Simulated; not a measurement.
Theory: DFT PBE, scalar-relativistic, plane waves, PAW. All cells share a 420 eV cutoff and Γ-centred k meshes spaced at most about 0.3 Å⁻¹ (about 0.25 or finer for metals, 2π included). No spin polarisation.

All energies are static (0 K, no zero-point motion).

Two relaxed structures of TiTe2As5:

A. Space group P-3m1 (No. 164), trigonal, a = 3.741 Å, c = 33.433 Å. Around Ti lie 6 Te at 2.77–2.78 Å; around Te on its first site lie 3 Ti at 2.78 Å; around Te on its second site lie 3 Ti at 2.77 Å; around As on its first site lie 3 As at 2.53 Å; As on its second site has 3 As at 2.53 Å; 3 more sites not described.

B. Space group R-3m (No. 166), trigonal, a = 3.682 Å, c = 48.295 Å. Around Ti lie 6 Te at 2.77 Å; around Te lie 3 Ti at 2.77 Å; As on a site of symmetry 3m is surrounded by 3 As at 2.58 Å and 3 As at 2.83 Å; As on a site of symmetry -3m has 6 As at 2.83 Å; As on a second site of symmetry 3m has 3 As at 2.58 Å.

Problem. Which would you expect to be lower, and how large is the difference?

Solution. A is lower, by 161 meV/atom. A has space group P-3m1 (No. 164), 25.3 Å³/atom and no gap on its mesh; B has space group R-3m (No. 166), 23.6 Å³/atom and no gap. A and B both hold As–As nets. Both come from invented guesses.

Weakly bound directions are ill-defined at this level, which has no dispersion term (P-3m1, R-3m), and this can change margins and order among such cells. These runs have no spin–orbit coupling, which can matter for Te. Cells relaxed within their symmetry can be saddle points.
